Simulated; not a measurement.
## CaI₂: frozen-core PAW against all-electron methods

```
Ca I
1.0
     4.54396    0.00000    0.00000
    -2.27198    3.93518    0.00000
     0.00000    0.00000    7.86883
Ca I
1 2
Direct
  0.00000 0.00000 0.00000
  0.33333 0.66667 0.22402
  0.66667 0.33333 0.77598
```

Atoms are numbered in the order listed.

The structure comes from a relaxation in the same program, started in the CdI2 type, and has space group P-3m1. Whether it is a known phase or the ground state wasn't checked.

Spin–orbit coupling is left out, though it moves levels of the heavy atoms by tenths of an eV or more.

Methods: DFT, PBE, PAW with the program's default frozen-core files, scalar-relativistic; DFT, PBE, all-electron PAW with datasets made for the crystal, scalar-relativistic; DFT, PBE, all-electron LAPW, scalar-relativistic.

For PAW: a Γ-centred 11×11×6 k mesh, Fermi–Dirac smearing of 0.03 eV, cutoff 420 eV, no spin polarisation. The crystal-made all-electron datasets (AE datasets) take a cutoff of 260 eV at this cell. LAPW targets a basis error of 1 meV/atom. The runs share mesh, smearing and spin set-up. Plane-wave (PAW) pressures include the program's estimate of the Pulay term.

Stress and pressure are positive in compression.

Spin–orbit coupling is left out, which moves gradients at and beside heavy atoms by some per cent and at worst by a factor of two.

Levels count from the top of the valence band.

| quantity | PAW | AE datasets | LAPW |
| --- | --- | --- | --- |
| pressure (GPa) | 0.00 | 0.00 | 0.00 |
| band gap (eV) | 3.899 | 3.899 | 3.899 |
| highest filled level at Γ (eV) | 0.000 | 0.000 | 0.000 |
| lowest empty level at Γ (eV) | 4.376 | 4.375 | 4.375 |
| highest filled level at A (eV) | -0.027 | -0.027 | -0.027 |
| lowest empty level at A (eV) | 4.553 | 4.553 | 4.553 |
| field gradient Vzz at Ca1 (10²¹ V/m²) | 0.33 | 0.33 | – |
| field gradient Vzz at I2 (10²¹ V/m²) | -2.65 | -2.64 | – |

PAW's pressure differs from the LAPW value by about 0.01 GPa or less.

Cost: 3 timed runs behind this (inputs of 3 atoms) took 26 to 29 s of wall time each, on one thread of Intel Xeon 6975P-C (Granite Rapids). Launch command: `dft run input.yaml --threads 1 --pin off --max-ram 4096MiB --backend cpu --events-out ev --progress --plain --runs-dir out`. The hosts were shared, and the program was a development build.
